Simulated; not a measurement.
Theory: DFT PBE, scalar-relativistic, plane waves, PAW. All cells share a 420 eV cutoff and Γ-centred k meshes spaced at most about 0.3 Å⁻¹ (about 0.25 or finer for metals, 2π included). No spin polarisation.

Each guess is relaxed in cell and atoms at zero pressure, on a coarse mesh first where it starts far from rest and then on a converged one. The steps can't lower the symmetry of the start, but it can rise. Energies are static (0 K, no zero-point motion).

Two unrelaxed guesses for B₄Ru:

Guess 1.

```cif
data_structure
_symmetry_space_group_name_H-M 'Cmmm'
_symmetry_Int_Tables_number 65
_cell_length_a 5.4104
_cell_length_b 6.4884
_cell_length_c 2.4651
_cell_angle_alpha 90.000
_cell_angle_beta 90.000
_cell_angle_gamma 90.000
_cell_volume 86.54
loop_
_atom_site_label
_atom_site_type_symbol
_atom_site_symmetry_multiplicity
_atom_site_Wyckoff_symbol
_atom_site_fract_x
_atom_site_fract_y
_atom_site_fract_z
_atom_site_occupancy
B1 B 4 j 0.50000 0.76726 0.50000 1
B2 B 4 g 0.28356 0.00000 0.00000 1
Ru1 Ru 2 c 0.50000 0.00000 0.50000 1
```

Guess 2.

```cif
data_structure
_symmetry_space_group_name_H-M 'Pm-3m'
_symmetry_Int_Tables_number 221
_cell_length_a 3.7941
_cell_length_b 3.7941
_cell_length_c 3.7941
_cell_angle_alpha 90.000
_cell_angle_beta 90.000
_cell_angle_gamma 90.000
_cell_volume 54.62
loop_
_atom_site_label
_atom_site_type_symbol
_atom_site_symmetry_multiplicity
_atom_site_Wyckoff_symbol
_atom_site_fract_x
_atom_site_fract_y
_atom_site_fract_z
_atom_site_occupancy
B1 B 1 a 0.00000 0.00000 0.00000 1
B2 B 3 d 0.50000 0.00000 0.00000 1
Ru1 Ru 1 b 0.50000 0.50000 0.50000 1
```

Task: Which guess leads to the lower structure, and by how much?

Result: Guess 1 ends lower, by 0.74 eV/atom. Guess 1: Cmmm at 8.7 Å³/atom → Cmmm at 8.6 Å³/atom; Guess 2: Pm-3m at 10.9 Å³/atom → Pm-3m at 8.3 Å³/atom. Counting B atoms around Ru (those within 1.25 times the shortest such distance or 1.15 times the sum of covalent radii, 1.27 where that leaves under three; a plus sign parts nearer from farther groups), the end of guess 1 has Ru 6+4 and the end of guess 2 has Ru 12+8. The end of guess 1 holds B–B chains (shortest 1.58 Å); the end of guess 2 holds B–B bonds in all directions (shortest 1.73 Å). End of guess 1. Conventional cell: a = 4.741 Å, b = 6.422 Å, c = 2.831 Å. Around B on a site of symmetry m2m lie 5 B at 1.89–1.95 Å and 1 Ru at 2.24 Å; B on a site of symmetry 2mm has 1 B at 1.58 Å, 4 B at 1.89 Å and 2 Ru at 2.12 Å; Ru has 6 B at 2.12–2.24 Å and 4 B at 2.56 Å. End of guess 2. Conventional cell: a = 3.462 Å. B on a site of symmetry m-3m is surrounded by 6 B at 1.73 Å; around B on a site of symmetry 4/mmm lie 2 B at 1.73 Å, 4 Ru at 2.45 Å and 8 B at 2.45 Å; Ru is surrounded by 12 B at 2.45 Å and 8 B at 3.00 Å.

Ends held by symmetry can be saddle points. Neither end is the lowest form computed: that has space group C2/m (No. 12) and lies 0.56 eV/atom below the better end. Even the lowest of the cells shown lies +0.51 eV/atom against the elements. Some structure types and database cells were kept out of the candidates from the start, so a known form may be missing.
